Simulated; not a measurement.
All numbers below come from DFT PBE, scalar-relativistic, plane waves, PAW. All cells share a 420 eV cutoff and Γ-centred k meshes spaced about 0.3 Å⁻¹ or finer (0.25 for metals, 2π included). No spin polarisation.

A search over trial structures of Hf2H5 gave this relaxed cell.

```
Hf H
1.0
     3.20885    0.00000    0.00000
    -1.60443    2.77895    0.00000
     0.00000    0.00000   16.54389
Hf H
4 10
Direct
  0.33333 0.66667 0.58809
  0.00000 0.00000 0.76320
  0.66667 0.33333 0.41191
  0.00000 0.00000 0.23680
  0.00000 0.00000 0.02273
  0.00000 0.00000 0.97727
  0.66667 0.33333 0.53879
  0.00000 0.00000 0.63987
  0.33333 0.66667 0.71603
  0.66667 0.33333 0.81968
  0.33333 0.66667 0.46121
  0.00000 0.00000 0.36013
  0.66667 0.33333 0.28397
  0.33333 0.66667 0.18032
```

Wave vectors count in units of this cell's reciprocal vectors.

Problem. Is this structure dynamically stable?

Solution. No. The phonons on a 3×3×1 q mesh of the computed 14-atom cell go imaginary, to 209i cm⁻¹ at q = (0.00, 0.00, 0.00). (Phonon run: 12×12×2 k mesh, Gaussian smearing of 0.10 eV.) A kick in a repeat of the cell lowered it by 16 meV/atom on a coarse mesh, into Cm, which no converged run confirmed. Hf on its first site has 8 H at 2.02–2.12 Å and 6 Hf at 3.21 Å; around Hf on its second site lie 7 H at 2.01–2.07 Å and 6 Hf at 3.21 Å; around H on its first site lies 1 H at 0.75 Å; around H on its second site lie 4 Hf at 2.02–2.10 Å, 3 H at 2.25 Å and 3 H at 2.50 Å; 3 more sites not described.

Weakly bound directions are ill-defined at this level, which has no dispersion term. These runs have no spin–orbit coupling, which can matter for Hf. Phonons of metals hang on the k mesh and the smearing.

Wall-clock times, where recorded: PBE cell relaxation (14 atoms), 41 s on one thread; PBE phonon run, 62 min on 3 threads. They ran on Intel Xeon at 2.7 GHz. Launch command of the longer: `dft run input.yaml --threads 3 --pin off --max-ram 7680MiB --backend cpu --events-out ev --progress --plain --runs-dir out`. This isn't a like-for-like benchmark. The hosts were shared with other jobs. The program was a development build.
